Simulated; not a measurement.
The guess for Li3H2 was made by a generator: species swapped into a database cell of B2O3 (Cmc2_1, No. 36), with H on the B sites and Li on the O sites. Lengths were set from tabulated atomic sizes, so they are only a guess.

```cif
data_structure
_symmetry_space_group_name_H-M 'P 1'
_symmetry_Int_Tables_number 1
_cell_length_a 4.7557
_cell_length_b 4.7557
_cell_length_c 4.3325
_cell_angle_alpha 90.000
_cell_angle_beta 90.000
_cell_angle_gamma 61.182
_cell_volume 85.85
loop_
_atom_site_label
_atom_site_type_symbol
_atom_site_fract_x
_atom_site_fract_y
_atom_site_fract_z
_atom_site_occupancy
Li1 Li 0.74750 0.25250 0.50000 1
Li2 Li 0.25250 0.74750 0.00000 1
Li3 Li 0.57870 0.83910 0.41980 1
Li4 Li 0.42130 0.16090 0.91980 1
Li5 Li 0.83910 0.57870 0.91980 1
Li6 Li 0.16090 0.42130 0.41980 1
H1 H 0.49600 0.17480 0.56650 1
H2 H 0.50400 0.82520 0.06650 1
H3 H 0.17480 0.49600 0.06650 1
H4 H 0.82520 0.50400 0.56650 1
```

Theory: DFT PBE, scalar-relativistic, plane waves, PAW. Cutoff 420 eV, Gaussian smearing, Γ-centred meshes. Cell and atoms relax first on a coarse mesh, the cell is then made exact in the group found at 0.06 to 0.08 Å, and last on a converged mesh; the steps can't lower the symmetry of their start. No spin polarisation.

A guess keeps its type if space group and coordination stay and the shape of the cell changes little (axis ratios within about 15 %, angles within 6°); the volume may change.

**Question.** Does it keep its structure type, or change into something else?

**Answer.** It keeps its type. The symmetry stays Cmc2_1 (No. 36). The volume per atom grows by 47.6 %, from 8.6 to 12.7 Å³. The shortest distance goes from 1.44 Å (Li–H) to 1.81 Å (Li–H). Counting neighbours within 15 % of an atom's shortest distance, the start has H 4, Li 2/3 and the end H 4, Li 2/3.

The last run used a 6×6×6 mesh for its 10-atom cell and Gaussian smearing of 0.10 eV. A later test with randomly moved atoms came back to the same energy, though modes that don't fit the test's cell weren't probed. Another cell of the same search, in P-3m1, lies 54 meV/atom lower, so this cell isn't the stable form at this level.

In counts of neighbours, a slash parts the counts of unlike sites.

Run times: 3 of the runs behind this (PBE cell relaxation; inputs of 5 to 10 atoms) took 11 to 32 s of wall time each, on one thread of Intel Xeon 6975P-C (Granite Rapids). Launch command: `dft run input.yaml --threads 1 --pin off --max-ram 2560MiB --backend cpu --events-out ev --progress --plain --runs-dir out`. The hosts were shared, and the program was a development build.
